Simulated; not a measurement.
Runs of the program on CrTe. Symmetry: Pm-3m, No. 221, cubic system. Conventional cell: a = 3.559 Å, b = 3.559 Å, c = 3.559 Å, α = 90.00°, β = 90.00°, γ = 90.00°. Cr (site symmetry m-3m) is surrounded by 8 Te at 3.08 Å. Te (site symmetry m-3m) is surrounded by 8 Cr at 3.08 Å. The cell comes from a database or a generator and needn't be the stable form of this composition.

```tsv
level	U	hubbard projectors	double counting	gap on the mesh (eV)	pressure (GPa)	moment (μB)
LDA	-	-	-	none	-7.8	3.85
LDA+U	Cr d U = 4 eV	ortho-atomic (the default)	fll (the default)	none	-1.0	4.18
LDA+U	Cr d U = 6 eV	ortho-atomic (the default)	fll (the default)	none	1.4	4.28
LDA+U	Cr d U = 2 eV	ortho-atomic (the default)	fll (the default)	none	-4.0	(c)
LDA+U	Cr d U = 8 eV	ortho-atomic (the default)	fll (the default)	none	(a)	(b)
```

Alike in all rows: task density of states; potentials or basis built-in PAW; spin collinear, ferromagnetic start; cell as given; k mesh 6 × 6 × 6; cutoff (eV) 420; smearing fermi-dirac 0.05 eV.

Problem. Fill in the values left out.

Solution. (a) 3.5; (b) 4.43; (c) 4.08.

Caveats: a cell with one magnetic atom can't hold antiferromagnetic order, which such compounds often take; the PAW data sets come from PBE, with cores solved anew for the run's functional, which leaves a small shift of forces and pressure; the density of states is complete only up to the lowest level of the last band computed; the magnetic or orbital state may not be the lowest (some runs); the U is typed as a test and isn't derived for this compound (some runs).

A k mesh can miss the band edges, and the runs leave out spin-orbit coupling on Te.

A gap of «none» marks a metal or a gap under the smearing width.

Runs at the PBE level aren't shown here.

Cost: 5 timed runs behind this (inputs of 2 atoms) took 1.9 to 2.9 s of wall time each (median 2.6 s), on 2 threads of Arm Neoverse V2. Launch command: `dft run input.yaml --threads 2 --pin off --max-ram 5632MiB --backend cpu --events-out ev --progress --plain --runs-dir out`. The hosts were shared, so the times are rough. The program was a development build.
